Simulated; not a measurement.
Elements on the sites of an ideal bcc lattice, at a guessed lattice constant:

```
CELL_PARAMETERS angstrom
-4.88784 4.88784 -1.62928
-4.88784 -1.62928 4.88784
1.62928 4.88784 4.88784
ATOMIC_POSITIONS crystal
Al 0.80000 0.30000 0.30000
Al 0.30000 0.80000 0.30000
Al 0.50000 0.00000 0.50000
Al 0.00000 0.50000 0.50000
Al 0.10000 0.10000 0.60000
Al 0.90000 0.90000 0.40000
Al 0.60000 0.60000 0.60000
Al 0.70000 0.20000 0.70000
Al 0.20000 0.70000 0.70000
Al 0.80000 0.80000 0.80000
Nb 0.00000 0.00000 0.00000
Nb 0.50000 0.50000 0.00000
Nb 0.60000 0.10000 0.10000
Nb 0.10000 0.60000 0.10000
Nb 0.20000 0.20000 0.20000
Nb 0.70000 0.70000 0.20000
Nb 0.40000 0.40000 0.40000
Nb 0.30000 0.30000 0.80000
Nb 0.90000 0.40000 0.90000
Nb 0.40000 0.90000 0.90000
```

Cell and atoms were relaxed without symmetry on coarser meshes and computed once more. Level of theory: DFT PBE, scalar-relativistic, plane waves, PAW.

Plane waves to 420 eV, a k mesh through Γ of 5×5×5 on the computed 20-atom cell and Gaussian smearing (0.10 eV); no spin polarisation.

The relaxation ran on 2×2×2 (shifted) and then 3×3×3 k points with a smearing of 0.1 eV, from sites shaken by 0.02 Å.

**Question.** What does the relaxation give?

**Answer.** A volume of 17.30 Å³/atom and no gap on the mesh. It lies 0.17 eV/atom below the elements' standard states (static lattices, no corrections for gases). The atoms leave their sites by 0.17 Å (root mean square) and 0.26 Å at most, and the cell stretches by up to 1.5 % at fixed volume.

```
CELL_PARAMETERS angstrom
-4.86015 4.87033 -1.58074
-4.86009 -1.58068 4.87033
1.63859 4.96181 4.96188
ATOMIC_POSITIONS crystal
Al 0.79622 0.30755 0.26329
Al 0.30837 0.79536 0.26330
Al 0.50793 0.97982 0.48585
Al 0.98069 0.50709 0.48583
Al 0.11276 0.11192 0.60684
Al 0.91998 0.91915 0.39011
Al 0.59197 0.59113 0.62194
Al 0.70172 0.18389 0.70075
Al 0.18473 0.70090 0.70075
Al 0.79199 0.79115 0.83593
Nb 0.00495 0.00410 0.99892
Nb 0.50662 0.50578 0.01681
Nb 0.59633 0.08696 0.10232
Nb 0.08779 0.59548 0.10231
Nb 0.19945 0.19860 0.20702
Nb 0.70211 0.70128 0.23394
Nb 0.39452 0.39366 0.40935
Nb 0.30791 0.30707 0.81616
Nb 0.90787 0.39931 0.87247
Nb 0.40015 0.90703 0.87248
```

Cost: 2 runs of about 2.5 core-minutes in all (earlier runs that led there not counted), on AMD EPYC 9R45 (Zen 5) (shared hosts).